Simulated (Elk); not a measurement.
# Yb: a single-point run

Aim: a sound single-point run of Yb.

Computed with Elk 11.2.3 with local patches (DFT, PBEsol, all-electron APW+lo, Dirac cores, scalar-relativistic bands, unless a step's input says otherwise).

1 further run of the same task is left out (set aside as unsound or not needed).

## 1. The structure to begin with

Symmetry: Fm-3m, No. 225, cubic system. The conventional cell has a = 5.223 Å, b = 5.223 Å, c = 5.223 Å, α = 90.00°, β = 90.00°, γ = 90.00°. Around Yb (site symmetry m-3m) lie 12 Yb at 3.69 Å.

Coordinates:

```cif
data_structure
_symmetry_space_group_name_H-M 'P 1'
_symmetry_Int_Tables_number 1
_cell_length_a 5.2232
_cell_length_b 5.2232
_cell_length_c 5.2232
_cell_angle_alpha 90.000
_cell_angle_beta 90.000
_cell_angle_gamma 90.000
_cell_volume 142.50
loop_
_atom_site_label
_atom_site_type_symbol
_atom_site_fract_x
_atom_site_fract_y
_atom_site_fract_z
_atom_site_occupancy
Yb1 Yb 0.00000 0.00000 0.00000 1
Yb2 Yb 0.50000 0.50000 0.00000 1
Yb3 Yb 0.50000 0.00000 0.50000 1
Yb4 Yb 0.00000 0.50000 0.50000 1
```

## 2. Input and run

elk.in reads:

```
tasks
  0

xctype
  22

rgkmax
  7.0

gmaxvr
  12.0

lmaxapw
  8

lmaxo
  6

lmaxi
  3

nrmtscf
  1.5

nempty
  0

epspot
  1e-06

epsengy
  1e-05

maxscl
  80

lradstp
  4

swidth
  0.003

sppath
  './'

avec
  9.87036224124 0.00000000000 0.00000000000
  0.00000000000 9.87036224124 0.00000000000
  0.00000000000 0.00000000000 9.87036224124

atoms
  1
  'Yb.in'
  4
  0.000000000000 0.000000000000 0.000000000000   0.000 0.000 0.000
  0.500000000000 0.500000000000 0.000000000000   0.000 0.000 0.000
  0.500000000000 0.000000000000 0.500000000000   0.000 0.000 0.000
  0.000000000000 0.500000000000 0.500000000000   0.000 0.000 0.000

ngridk
  5 5 5
```

Elk's species files are used as shipped, but for the radius rmt:

```
Yb.in: 0.239046E-06    3.0800    47.9984    700    : rminsp, rmt, rmaxsp, nrmt
```

On the command line:

```console
$ OMP_NUM_THREADS=1 elk
```

Standard output:

```text
┌─────────────────────────────────┐
│ Elk code version 11.2.3 started │
└─────────────────────────────────┘

Error(readinput): nempty <= 0 :    0.000000000
```

It took 0.02 s on 1 thread of Arm Neoverse V1, shared host; peak memory 0.04 GiB.

## 3. Diagnosis

The program refused the input before any cycle. Its message: «Error(readinput): nempty <= 0 :    0.000000000  »

There are no spare bands for the search of the Fermi level.

Fix: leave the band count at its default.

## 4. Summary of results

| quantity | value |
| --- | --- |
| ending | refused |
| cause | too few bands |

What this shows: No usable result came of this input.
